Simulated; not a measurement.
Runs of the program on TaSi2. The structure is hexagonal, space group P6_222 (No. 180). The conventional cell has a = 4.780 Å, b = 4.780 Å, c = 6.564 Å, α = 90.00°, β = 90.00°, γ = 120.00°. Ta (site symmetry 222) has 10 Si at 2.59 to 2.76 Å as nearest neighbours. Around Si (site symmetry 2) lie 5 Si at 2.59 to 2.76 Å and 5 Ta at 2.59 to 2.76 Å.

| level | U | hubbard projectors | double counting | gap on the mesh (eV) | pressure (GPa) | largest force (eV/Å) |
| --- | --- | --- | --- | --- | --- | --- |
| r2SCAN+U | Ta d U = 5 eV | ortho-atomic (the default) | fll (the default) | none | (b) | 0.92 |
| r2SCAN+U | Ta d U = 4 eV | ortho-atomic (the default) | fll (the default) | none | 1.5 | 0.90 |
| r2SCAN+U | Ta d U = 6 eV | ortho-atomic (the default) | fll (the default) | none | 2.4 | (c) |
| r2SCAN+U | Ta d U = 3 eV | ortho-atomic (the default) | fll (the default) | none | (a) | 0.89 |
| r2SCAN | - | - | - | none | 0.2 | 0.84 |

Alike in all rows: task single point; potentials or basis built-in PAW; no spin polarisation; cell as given; k mesh 5 × 5 × 3; cutoff (eV) 500; smearing fermi-dirac 0.05 eV.

Question: Estimate the missing entries.

Answer: (a) 1.2; (b) 1.9; (c) 0.94.

Caveats: the cell's inner coordinates are idealised or old, which leaves forces on the atoms; the PAW data sets come from PBE, with cores solved anew for the run's functional, which leaves a small shift of forces and pressure; U without spin polarisation on a metal has little footing (some runs); the U is typed as a test and isn't derived for this compound (some runs).

A k mesh can miss the band edges, and the runs leave out spin-orbit coupling on Ta.

A gap of «none» marks a metal or a gap under the smearing width.

Wall-clock times with 9 atoms in the input: r2SCAN+U single point (4 runs), 5.8 to 7.4 s each; r2SCAN single point, 6.8 s. They ran on 4 threads of Arm Neoverse V1. Launch command: `dft run input.yaml --threads 4 --pin off --max-ram 11264MiB --backend cpu --events-out ev --progress --plain --runs-dir out`. The times give a sense of scale, and aren't a controlled comparison. The hosts were shared, so the times are rough. The program was a development build.
